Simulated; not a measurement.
Theory: DFT PBE, scalar-relativistic, plane waves, PAW, and for the lanthanide a 4f-in-core norm-conserving potential. All cells share a 690 eV cutoff and Γ-centred k meshes spaced at most about 0.3 Å⁻¹ (about 0.25 or finer for metals, 2π included). No spin polarisation.

All energies are static (0 K, no zero-point motion).

Two forms of TbO were relaxed alike.

A.

```
Tb O
1.0
     0.00000    2.42193    2.42193
     2.42193    0.00000    2.42193
     2.42193    2.42193    0.00000
Tb O
1 1
Cartesian
  0.0000 0.0000 0.0000
  2.4219 2.4219 2.4219
```

B.

```
Tb O
1.0
     1.63556   -6.64764    0.00000
     1.63556    6.64764    0.00000
     0.00000    0.00000    3.25840
Tb O
2 2
Direct
  0.14258 0.85742 0.25000
  0.85742 0.14258 0.75000
  0.31899 0.68101 0.25000
  0.68101 0.31899 0.75000
```

Question: Which is lower in energy, and by how much?

Answer: A is lower, by 29 meV/atom. A has the rock salt type, space group Fm-3m (No. 225), 14.2 Å³/atom and no gap on its mesh; B has space group Cmcm (No. 63), 17.7 Å³/atom and no gap. Counting O atoms around Tb (those within 1.25 times the shortest such distance or 1.15 times the sum of covalent radii, 1.27 where that leaves under three), A has Tb 6 and B has Tb 5. The denser one is the lower, and pressure would at first widen the difference. In A, around Tb lie 6 O at 2.42 Å; around O lie 6 Tb at 2.42 Å. In B, Tb is surrounded by 5 O at 2.35–2.36 Å; O has 5 Tb at 2.35–2.36 Å. Both come from invented guesses.

The k mesh leaves some 4 meV/atom of noise in the energy of each metallic cell. In Fm-3m an odd number of valence electrons (the lanthanide is held trivalent, its 4f shell in the core) allows no gap without spin; another valence of the lanthanide, a larger cell or a magnetic state could open one. Cells relaxed within their symmetry can be saddle points.

The lanthanide is trivalent by construction, without f bands, f moments or other valences.
